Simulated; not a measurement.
# ThPb3 (AuCu3 type): a single-point run

Wanted: a converged single-point run for ThPb3 (AuCu3 type), and a check of what comes out. The structure is shown as the input types it.

Method: DFT PBE, scalar-relativistic, plane waves, PAW.

## Step 1: Starting point

Symmetry: Pm-3m, No. 221, cubic system. The conventional cell has a = 4.855 Å, b = 4.855 Å, c = 4.855 Å, α = 90.00°, β = 90.00°, γ = 90.00°. Th (site symmetry m-3m) is surrounded by 12 Pb at 3.43 Å. Around Pb (site symmetry 4/mmm) lie 4 Th at 3.43 Å and 8 Pb at 3.43 Å.

Structure file:

```
Th Pb
1.0
     4.85500    0.00000    0.00000
     0.00000    4.85500    0.00000
     0.00000    0.00000    4.85500
Th Pb
1 3
Direct
  0.00000 0.00000 0.00000
  0.00000 0.50000 0.50000
  0.50000 0.50000 0.00000
  0.50000 0.00000 0.50000
```

## Step 2: The calculation

Contents of input.yaml:

```yaml
crystal:
  lattice:
    - [4.8549982128, 0.0, 0.0]
    - [0.0, 4.8549982128, 0.0]
    - [0.0, 0.0, 4.8549982128]
  atoms:
    - { symbol: Th, position: [0.0, 0.0, 0.0] }
    - { symbol: Pb, position: [0.0, 0.5, 0.5] }
    - { symbol: Pb, position: [0.5, 0.5, 0.0] }
    - { symbol: Pb, position: [0.5, 0.0, 0.5] }
basis:
  ecutwfc: 420
  ecutrho_ratio: 1
kpoints:
  mp_grid: { grid: [6, 6, 6] }
hamiltonian:
  xc: pbe
scf:
  occupations: { method: gaussian, width: 0.05 }
  max_iter: 80
output:
  forces: true
  stress: true
```

Command:

```console
> dft run input.yaml --threads 4 --pin off --max-ram 6144MiB --backend cpu --events-out ev --progress --plain --runs-dir out
```

The log of the run, shortened:

```text
Warning: basis.ecutrho_ratio = 1 (ecutrho = 420 eV) is below the records' recommended 1680 eV
settings of this run that can trade accuracy for cost: basis.ecutrho_ratio < 4. Do not mix this run's numbers with those of runs without the same settings; the input reference describes each key
Warning: RAYON_NUM_THREADS=4 ignored (pool sized by the plan → 4); use --threads N
[...]
Pseudopotentials: kind: paw
Pseudopotential: Th, paw, valence charge 12, recommended cutoff 420 eV (normal), Th.paw
Pseudopotential: Pb, paw, valence charge 14, recommended cutoff 420 eV (normal), Pb.paw
Functional definition: PBE
[...]
Crystal: 4 atoms, lattice volume = 114.437 Å³
Basis set: ecut = 420 eV, 2205 PW (Γ), exchange–correlation on 60×60×60 points (8 copies of the dense FFT grid, shifted against one another)
Bands: 31, of which v1, the nominal top of the filled ones, is band 27 counted from 1 (26 counted from 0)
Symmetry: 48 space group operations
Space group: Pm-3m (ITA 221), of the structure as read, at distance tolerance 4.9e-5 Å
k-points: 20 of 216
[...]
SCF iter   1: F=—  HF=-48953.851055 eV  |F-HF|=—  |Δ(HF+E_count)|=         —  Δρ=3.69e-3  dr2=3.37e-2  ethr=1.77e-3  ⟨swp⟩=6.2  Hψ=2601  notcnv=0
[...]
SCF iter   6: F=-48953.849579 eV  HF=-48953.849579 eV  |F-HF|=1.54e-8  |Δ(HF+E_count)|=   1.06e-8  Δρ=4.81e-6  dr2=4.33e-8  ethr=2.12e-10  ⟨swp⟩=5.5  Hψ=2423  notcnv=0
[...]
SCF converged after 6 iterations
Free energy (F): -48953.849579 eV
[...]
E sigma→0 (E₀):  -48953.846189 eV
Entropy (-TS):   -0.006781 eV (-1.695 meV/atom)
Fermi energy:    13.457494 eV
[...]
--- Forces (eV/Å), atoms counted from 1 ---
  atom   1  Th     0.00000000    -0.00000000    -0.00000000
  atom   2  Pb     0.00000000    -0.00000000     0.00000000
  atom   3  Pb     0.00000000     0.00000000     0.00000000
  atom   4  Pb    -0.00000000    -0.00000000     0.00000000
[...]
--- Stress (GPa, compression-positive) ---
        0.953004       0.000000       0.000000
        0.000000       0.953004       0.000000
        0.000000       0.000000       0.953004
  P = ⅓ Tr σ = 0.9530 GPa (9.530 kbar)
settings of this run that can trade accuracy for cost: basis.ecutrho_ratio < 4. Do not mix this run's numbers with those of runs without the same settings; the input reference describes each key
```

Run time: 1.5 s. Hardware: 4 threads of Arm Neoverse V1, shared host; peak memory 0.47 GiB.

## Step 3: Can this be trusted?

The program finished normally, with warnings (cutoff below recommended). Its log warns: «basis.ecutrho_ratio = 1 (ecutrho = 420 eV) is below the records' recommended 1680 eV»

In the input, basis.ecutrho_ratio is 1. The density cutoff must be at least four times the energy cutoff of the waves.

To check: set basis.ecutrho_ratio to 4.

## Step 4: A check with that setting changed

Besides the cure, the input differs in scf.max_iter, output requests.

Edit input.yaml of step 2 so:

```diff
@@ -12,3 +12,3 @@
   ecutwfc: 420
-  ecutrho_ratio: 1
+  ecutrho_ratio: 4
 kpoints:
@@ -19,3 +19,2 @@
   occupations: { method: gaussian, width: 0.05 }
-  max_iter: 80
 output:
@@ -23 +22,2 @@
   stress: true
+  eigenvalues: true
```

Command:

```console
> dft run input.yaml --threads 4 --pin off --max-ram 6144MiB --backend cpu --events-out ev --progress --plain --runs-dir out
```

Excerpt of the output:

```text
[...]
Basis set: ecut = 420 eV, 2205 PW (Γ), exchange–correlation on 72×72×72 points (8 copies of the dense FFT grid, shifted against one another)
[...]
k-points: 20 of 216
[...]
SCF iter   1: F=—  HF=-48953.807996 eV  |F-HF|=—  |Δ(HF+E_count)|=         —  Δρ=3.85e-3  dr2=3.93e-2  ethr=1.77e-3  ⟨swp⟩=6.1  Hψ=2766  notcnv=0
preconditioner: auto → Resta (q_TF=auto, 2.407 Å⁻¹)  ε∞=4.0  [insulator: Δε(μ)=0.114 eV  Ē_g=14.569 eV  σ=0.050 eV  W_gap=0.70  n_scr=26 (ndim 8)  ℏωp=25.0 eV  f_vac=0.000  D(μ)=5.62/eV (n_scr^D=56)  ε∞_Penn≈4.0]
SCF iter   2: F=—  HF=-48953.804803 eV  |F-HF|=—  |Δ(HF+E_count)|=   3.19e-3  Δρ=1.31e-3  dr2=7.20e-4  ethr=7.29e-5  ⟨swp⟩=3.1  Hψ=1333  notcnv=0  defer=24
[...]
SCF iter   5: F=—  HF=-48953.805547 eV  |F-HF|=—  |Δ(HF+E_count)|=   2.58e-5  Δρ=1.33e-5  dr2=3.02e-7  ethr=1.32e-8  ⟨swp⟩=2.0  Hψ=1134  notcnv=0  defer=24
SCF iter   6: F=-48953.805547 eV  HF=-48953.805547 eV  |F-HF|=1.47e-9  |Δ(HF+E_count)|=   1.16e-8  Δρ=2.55e-6  dr2=9.07e-9  ethr=1.85e-10  ⟨swp⟩=10.7  Hψ=3129  notcnv=0
[...]
SCF converged after 6 iterations
Free energy (F): -48953.805547 eV
[...]
E sigma→0 (E₀):  -48953.802147 eV
[...]
Fermi energy:    13.448146 eV
[...]
  P = ⅓ Tr σ = 2.5195 GPa (25.195 kbar)
[...]
```

It took 1.4 s on 4 threads of Arm Neoverse V1, shared host; peak memory 0.46 GiB.

| run | ending | energy change | pressure (GPa) | gap (eV) | force (eV/Å) | cycles | time |
| --- | --- | --- | --- | --- | --- | --- | --- |
| first try | converged | -11.0 meV/atom | 1.0 | 0.00 | 0.00 | 6 | 1.5 s |
| second try | converged | 0 | 2.5 | 0.00 | 0.00 | 6 | 1.4 s |

## Step 5: Outcome

| quantity | value |
| --- | --- |
| first try | converged, 6 SCF cycles |
| fault in the input | density grid too coarse |
| second try | converged, 6 SCF cycles |
| energy (zero set by the potentials) | -48953.8055 eV |
| pressure | 2.52 GPa |
| gap on the mesh | none (metal on this mesh) |
| largest force | 0.000 eV/Å |

**Reading.** Both runs converge, but the first lies -11.0 meV/atom from the second; on mending, the pressure goes from 1.0 to 2.5 GPa. The second, on usual settings, is the one to trust of the two, though its own convergence isn't tested here.
